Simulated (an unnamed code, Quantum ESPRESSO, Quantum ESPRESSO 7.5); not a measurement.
## Ballistic transmission: C4 chain between two Be chains

Wanted: the transmission near the Fermi level and the conductance of this junction: C4 chain between two Be chains.

Calculated with Quantum ESPRESSO 7.5; plane-wave DFT, PBEsol, GBRV ultrasoft pseudopotentials (cross-check by the unnamed code with PAW datasets).

**1. Set-up**

The cell holds 14 atoms: 10 Be and 4 C. Cell: a = 7.500 Å, b = 7.500 Å, c = 26.404 Å, α = 90.0°, β = 90.0°, γ = 90.0°. Regions: left lead, 5 atoms (5 Be); channel, 4 atoms (4 C); right lead, 5 atoms (5 Be). Vacuum lies along a and b. The structure is stacked along c, and the current runs across the ab planes.

**2. SCF with pw.x**

One periodic cell holds a stretch of lead, the junction and more lead; the atoms stay as built.

scf.in

```
&control
  prefix = 'scf'
  outdir = './out'
  pseudo_dir = './pseudo'
  calculation = 'scf'
  tprnfor = .true.
/
&system
  ibrav = 0
  nat = 14
  ntyp = 2
  ecutwfc = 34
  ecutrho = 170
  occupations = 'smearing'
  smearing = 'mv'
  degauss = 0.01
/
&electrons
  conv_thr = 1e-07
  mixing_beta = 0.25
  electron_maxstep = 120
  mixing_mode = 'local-TF'
/
ATOMIC_SPECIES
  Be  9.0122  be_pbesol_v1.4.uspp.F.UPF
  C   12.0110  c_pbesol_v1.2.uspp.F.UPF
CELL_PARAMETERS angstrom
  7.50000000000000 0.00000000000000 0.00000000000000
  0.00000000000000 7.50000000000000 0.00000000000000
  0.00000000000000 0.00000000000000 26.40360000000000
ATOMIC_POSITIONS crystal
  Be  0.500000000000 0.500000000000 0.000000000000
  Be  0.500000000000 0.500000000000 0.081428290082
  Be  0.500000000000 0.500000000000 0.162856580163
  Be  0.500000000000 0.500000000000 0.244284870245
  Be  0.500000000000 0.500000000000 0.325713160327
  C   0.500000000000 0.500000000000 0.387325970701
  C   0.500000000000 0.500000000000 0.433910527352
  C   0.500000000000 0.500000000000 0.484661182566
  C   0.500000000000 0.500000000000 0.531245739217
  Be  0.500000000000 0.500000000000 0.592858549592
  Be  0.500000000000 0.500000000000 0.674286839673
  Be  0.500000000000 0.500000000000 0.755715129755
  Be  0.500000000000 0.500000000000 0.837143419837
  Be  0.500000000000 0.500000000000 0.918571709918
K_POINTS automatic
  1 1 3 0 0 0
```

The run is started by

```
> OMP_NUM_THREADS=1 mpirun -n 2 pw.x -nk 1 -in scf.in > scf.out
```

What it wrote:

```text
Program PWSCF v.7.5 starts
[citation notice left out]

     Parallel version (MPI & OpenMP), running on       2 processor cores
     Number of MPI processes:                 2
     Threads/MPI process:                     1

     MPI processes distributed on     1 nodes
[...]
Current dimensions of program PWSCF are:
     Max number of different atomic species (ntypx) = 10
     Max number of k-points (npk) =  40000
     Max angular momentum in pseudopotentials (lmaxx) =  4
     Message from routine setup:
     using ibrav=0 with symmetry is DISCOURAGED, use correct ibrav instead

     R & G space division:  proc/nbgrp/npool/nimage =       2
     Subspace diagonalization in iterative solution of the eigenvalue problem:
     a serial algorithm will be used

     Parallelization info
     --------------------
     sticks:   dense  smooth     PW     G-vecs:    dense   smooth      PW
     Min        1354    1088    276               187534   134266   17158
     Max        1355    1089    277               187549   134279   17167
     Sum        2709    2177    553               375083   268545   34325

     Using Slab Decomposition

     bravais-lattice index     =            0
     lattice parameter (alat)  =      14.1729  a.u.
     unit-cell volume          =   10022.6433 (a.u.)^3
     number of atoms/cell      =           14
     number of atomic types    =            2
     number of electrons       =        56.00
     number of Kohn-Sham states=           34
     kinetic-energy cutoff     =      34.0000  Ry
     charge density cutoff     =     170.0000  Ry
     scf convergence threshold =      1.0E-07
     mixing beta               =       0.2500
     number of iterations used =            8  local-TF  mixing
     Exchange-correlation= SLA  PW   PSX  PSC
                           (   1   4  10   8   0   0   0)

     celldm(1)=  14.172946  celldm(2)=   0.000000  celldm(3)=   0.000000
     celldm(4)=   0.000000  celldm(5)=   0.000000  celldm(6)=   0.000000

     crystal axes: (cart. coord. in units of alat)
               a(1) = (   1.000000   0.000000   0.000000 )
               a(2) = (   0.000000   1.000000   0.000000 )
               a(3) = (   0.000000   0.000000   3.520480 )

     reciprocal axes: (cart. coord. in units 2 pi/alat)
               b(1) = (  1.000000  0.000000  0.000000 )
               b(2) = (  0.000000  1.000000  0.000000 )
               b(3) = (  0.000000  0.000000  0.284052 )

     PseudoPot. # 1 for Be read from file:
     ./pseudo/be_pbesol_v1.4.uspp.F.UPF
     Pseudo is Ultrasoft, Zval =  4.0
     Generated by new atomic code, or converted to UPF format
     Using radial grid of  769 points,  6 beta functions with:
                l(1) =   0
                l(2) =   0
                l(3) =   0
                l(4) =   1
                l(5) =   1
                l(6) =   2
     Q(r) pseudized with 10 coefficients,  rinner =    1.000   1.000   1.000
                                                       1.000   1.000

     PseudoPot. # 2 for C  read from file:
     ./pseudo/c_pbesol_v1.2.uspp.F.UPF
     Pseudo is Ultrasoft + core correction, Zval =  4.0
     Generated by new atomic code, or converted to UPF format
     Using radial grid of  721 points,  4 beta functions with:
                l(1) =   0
                l(2) =   0
                l(3) =   1
                l(4) =   1
     Q(r) pseudized with  8 coefficients,  rinner =    1.100   1.100   1.100

     atomic species   valence    mass     pseudopotential
     Be                4.00     9.01220     Be( 1.00)
     C                 4.00    12.01100     C ( 1.00)

      8 Sym. Ops. (no inversion) found

   Cartesian axes

     site n.     atom                  positions (alat units)
         1        Be     tau(   1) = (   0.5000000   0.5000000   0.0000000  )
         2        Be     tau(   2) = (   0.5000000   0.5000000   0.2866667  )
         3        Be     tau(   3) = (   0.5000000   0.5000000   0.5733333  )
         4        Be     tau(   4) = (   0.5000000   0.5000000   0.8600000  )
         5        Be     tau(   5) = (   0.5000000   0.5000000   1.1466667  )
         6        C      tau(   6) = (   0.5000000   0.5000000   1.3635733  )
         7        C      tau(   7) = (   0.5000000   0.5000000   1.5275733  )
         8        C      tau(   8) = (   0.5000000   0.5000000   1.7062400  )
         9        C      tau(   9) = (   0.5000000   0.5000000   1.8702400  )
        10        Be     tau(  10) = (   0.5000000   0.5000000   2.0871467  )
        11        Be     tau(  11) = (   0.5000000   0.5000000   2.3738133  )
        12        Be     tau(  12) = (   0.5000000   0.5000000   2.6604800  )
        13        Be     tau(  13) = (   0.5000000   0.5000000   2.9471467  )
        14        Be     tau(  14) = (   0.5000000   0.5000000   3.2338133  )

     number of k points=     2  Marzari-Vanderbilt smearing, width (Ry)=  0.0100
                       cart. coord. in units 2pi/alat
        k(    1) = (   0.0000000   0.0000000   0.0000000), wk =   0.6666667
        k(    2) = (   0.0000000   0.0000000   0.0946841), wk =   1.3333333

     Dense  grid:   375083 G-vectors     FFT dimensions: (  60,  60, 216)

     Smooth grid:   268545 G-vectors     FFT dimensions: (  54,  54, 192)

     Estimated max dynamical RAM per process >     607.23 MB

     Estimated total dynamical RAM >       1.19 GB

     Initial potential from superposition of free atoms

     starting charge      55.9982, renormalised to      56.0000

     negative rho (up, down):  9.260E-03 0.000E+00
     Starting wfcs are   66 randomized atomic wfcs

     total cpu time spent up to now is        2.8 secs

     per-process dynamical memory:   181.2 Mb

     Self-consistent Calculation

     iteration #  1     ecut=    34.00 Ry     beta= 0.25
     Davidson diagonalization with overlap
     ethr =  1.00E-02,  avg # of iterations =  2.0

     negative rho (up, down):  2.013E-03 0.000E+00

     total cpu time spent up to now is        7.7 secs

     total energy              =    -325.09088589 Ry
     estimated scf accuracy    <       6.12009101 Ry

     iteration #  2     ecut=    34.00 Ry     beta= 0.25
[...]
negative rho (up, down):  4.011E-04 0.000E+00

[...]
total energy              =    -325.06705833 Ry
     estimated scf accuracy    <       1.17613296 Ry

     iteration #  3     ecut=    34.00 Ry     beta= 0.25
[...]
Minimization algorithm failed to find Fermi energy: reverting to bisection
[...]
negative rho (up, down):  2.574E-02 0.000E+00

[...]
total energy              =    -324.77792454 Ry
     estimated scf accuracy    <       0.00193383 Ry

     iteration # 11     ecut=    34.00 Ry     beta= 0.25
[...]
negative rho (up, down):  1.764E-02 0.000E+00

[...]
total energy              =    -324.77747877 Ry
     estimated scf accuracy    <       0.00177290 Ry

     iteration # 12     ecut=    34.00 Ry     beta= 0.25
[...]
Minimization algorithm failed to find Fermi energy: reverting to bisection
     Possible cause: smearing is larger than the electronic band-gap.

     negative rho (up, down):  2.071E-02 0.000E+00

[...]
total energy              =    -324.77734572 Ry
     estimated scf accuracy    <       0.00204434 Ry

     iteration # 13     ecut=    34.00 Ry     beta= 0.25
[...]
Minimization algorithm failed to find Fermi energy: reverting to bisection
     Possible cause: smearing is larger than the electronic band-gap.

     negative rho (up, down):  1.724E-02 0.000E+00

[...]
total energy              =    -324.77721881 Ry
     estimated scf accuracy    <       0.00109146 Ry

     iteration # 14     ecut=    34.00 Ry     beta= 0.25
[...]
Minimization algorithm failed to find Fermi energy: reverting to bisection
     Possible cause: smearing is larger than the electronic band-gap.

     negative rho (up, down):  1.631E-02 0.000E+00

[...]
total energy              =    -324.77720486 Ry
     estimated scf accuracy    <       0.00082384 Ry

[...]
iteration # 20     ecut=    34.00 Ry     beta= 0.25
[...]
Minimization algorithm failed to find Fermi energy: reverting to bisection
     Possible cause: smearing is larger than the electronic band-gap.

     negative rho (up, down):  1.528E-02 0.000E+00

[...]
total energy              =    -324.77686602 Ry
     estimated scf accuracy    <       0.00001259 Ry

     iteration # 21     ecut=    34.00 Ry     beta= 0.25
[...]
Minimization algorithm failed to find Fermi energy: reverting to bisection
     Possible cause: smearing is larger than the electronic band-gap.

     negative rho (up, down):  1.440E-02 0.000E+00

[...]
total energy              =    -324.77686597 Ry
     estimated scf accuracy    <       0.00000911 Ry

     iteration # 22     ecut=    34.00 Ry     beta= 0.25
[...]
Minimization algorithm failed to find Fermi energy: reverting to bisection
     Possible cause: smearing is larger than the electronic band-gap.

     negative rho (up, down):  1.426E-02 0.000E+00

[...]
total energy              =    -324.77686394 Ry
     estimated scf accuracy    <       0.00002605 Ry

     iteration # 23     ecut=    34.00 Ry     beta= 0.25
[...]
Minimization algorithm failed to find Fermi energy: reverting to bisection
     Possible cause: smearing is larger than the electronic band-gap.

     negative rho (up, down):  1.345E-02 0.000E+00

[...]
total energy              =    -324.77686847 Ry
     estimated scf accuracy    <       0.00000213 Ry

     iteration # 24     ecut=    34.00 Ry     beta= 0.25
[...]
Minimization algorithm failed to find Fermi energy: reverting to bisection
     Possible cause: smearing is larger than the electronic band-gap.

     negative rho (up, down):  1.337E-02 0.000E+00

[...]
total energy              =    -324.77686864 Ry
     estimated scf accuracy    <       0.00000184 Ry

     iteration # 25     ecut=    34.00 Ry     beta= 0.25
[...]
Minimization algorithm failed to find Fermi energy: reverting to bisection
     Possible cause: smearing is larger than the electronic band-gap.

     negative rho (up, down):  1.345E-02 0.000E+00

[...]
total energy              =    -324.77686880 Ry
     estimated scf accuracy    <       0.00000027 Ry

     iteration # 26     ecut=    34.00 Ry     beta= 0.25
[...]
Minimization algorithm failed to find Fermi energy: reverting to bisection
     Possible cause: smearing is larger than the electronic band-gap.

     negative rho (up, down):  1.351E-02 0.000E+00

[...]
total energy              =    -324.77686901 Ry
     estimated scf accuracy    <       0.00000021 Ry

     iteration # 27     ecut=    34.00 Ry     beta= 0.25
[...]
Minimization algorithm failed to find Fermi energy: reverting to bisection
     Possible cause: smearing is larger than the electronic band-gap.

     negative rho (up, down):  1.358E-02 0.000E+00

[...]
End of self-consistent calculation

          k = 0.0000 0.0000 0.0000 ( 33645 PWs)   bands (ev):

  -102.4702-102.4683-102.3148-102.3139-102.2835-102.2821-102.2736-102.2668
  -102.1449-102.1443 -18.5050 -16.6864 -13.9140  -8.9299  -8.6189  -7.4939
    -7.4939  -6.4240  -6.2467  -5.9450  -5.5391  -5.1613  -5.1613  -5.0365
    -4.4715  -3.8654  -3.2832  -2.8092  -2.2720  -2.2720  -1.9999  -1.9998
    -1.9636  -1.9636

          k = 0.0000 0.0000 0.0947 ( 33540 PWs)   bands (ev):

  -102.4699-102.4680-102.3145-102.3136-102.2832-102.2818-102.2733-102.2665
  -102.1446-102.1441 -18.5050 -16.6864 -13.9140  -8.9298  -8.6189  -7.4939
    -7.4939  -6.4243  -6.2458  -5.9465  -5.5369  -5.1613  -5.1613  -5.0389
    -4.4691  -3.8675  -3.2818  -2.8097  -2.2472  -2.2472  -2.1278  -2.1278
    -1.7720  -1.7720

     the Fermi energy is    -2.6842 ev

!    total energy              =    -324.77686909 Ry
     estimated scf accuracy    <       0.00000003 Ry
     smearing contrib. (-TS)   =       0.00163099 Ry
     internal energy E=F+TS    =    -324.77850008 Ry

     The total energy is F=E-TS. E is the sum of the following terms:
     one-electron contribution =    -456.78010864 Ry
     hartree contribution      =     182.75709750 Ry
     xc contribution           =     -61.27660014 Ry
     ewald contribution        =      10.52111119 Ry

     convergence has been achieved in  27 iterations

     negative rho (up, down):  1.358E-02 0.000E+00

     Forces acting on atoms (cartesian axes, Ry/au):

     atom    1 type  1   force =     0.00000000    0.00000000    0.00012814
     atom    2 type  1   force =     0.00000000    0.00000000    0.00055816
     atom    3 type  1   force =     0.00000000    0.00000000    0.00184677
     atom    4 type  1   force =     0.00000000    0.00000000    0.00915202
     atom    5 type  1   force =     0.00000000    0.00000000   -0.02099365
     atom    6 type  2   force =     0.00000000    0.00000000   -0.02003168
     atom    7 type  2   force =     0.00000000    0.00000000    0.01692943
     atom    8 type  2   force =     0.00000000    0.00000000   -0.01662674
     atom    9 type  2   force =     0.00000000    0.00000000    0.02033865
     atom   10 type  1   force =     0.00000000    0.00000000    0.01985277
     atom   11 type  1   force =     0.00000000    0.00000000   -0.00898213
     atom   12 type  1   force =     0.00000000    0.00000000   -0.00181361
     atom   13 type  1   force =     0.00000000    0.00000000   -0.00033074
     atom   14 type  1   force =     0.00000000    0.00000000   -0.00002739

     Total force =     0.048831     Total SCF correction =     0.000167

[...]
=------------------------------------------------------------------------------=
   JOB DONE.
=------------------------------------------------------------------------------=
```

Elapsed: 2.1 min, on 2 MPI ranks of Arm Neoverse V1, shared host; peak memory 1.2 GiB; 4.3 min of CPU time.

This step gave:

- free energy: -4418.8144 eV
- Fermi energy: -2.684 eV

The program's own clock; routines nest. Time by routine:

| routine | wall time (s) | calls |
| --- | --- | --- |
| PWSCF | 127.5 | 1 |
| electrons | 123.2 | 1 |
| c_bands | 57.82 | 27 |
| cegterg | 55.63 | 54 |
| h_psi | 44.03 | 229 |
| fftw | 37.94 | 10708 |
| vloc_psi | 33.3 | 229 |
| mix_rho | 24.49 | 27 |
| sum_band | 23.65 | 27 |
| ffts | 15.79 | 3253 |
| newd | 13.59 | 28 |
| calbec | 7.8 | 291 |
| h_psi:calbec | 5.39 | 229 |
| add_vuspsi | 5.26 | 229 |

The run needed 27 iterations to bring the estimated error under 1e-07 Ry; the largest force on any atom, held or free, is 0.54 eV/Å.

(Part 1 of 4 ends here.)

[Logs are printed without paths, hosts, clocks, repeated set-up lines and the standing remarks that a program may print on its own settings, such as how far it seeks lower states.]

[Hosts, paths, dates, database ids (printed as entryN), source tags and the programs' standing remarks are cut or masked in the printed files.]

[Maps of the electrostatic potential energy from the unnamed code leave out the sawtooth potential of an applied field or a dipole correction, so their vacuum need not be flat; planar profiles and work functions include it.]
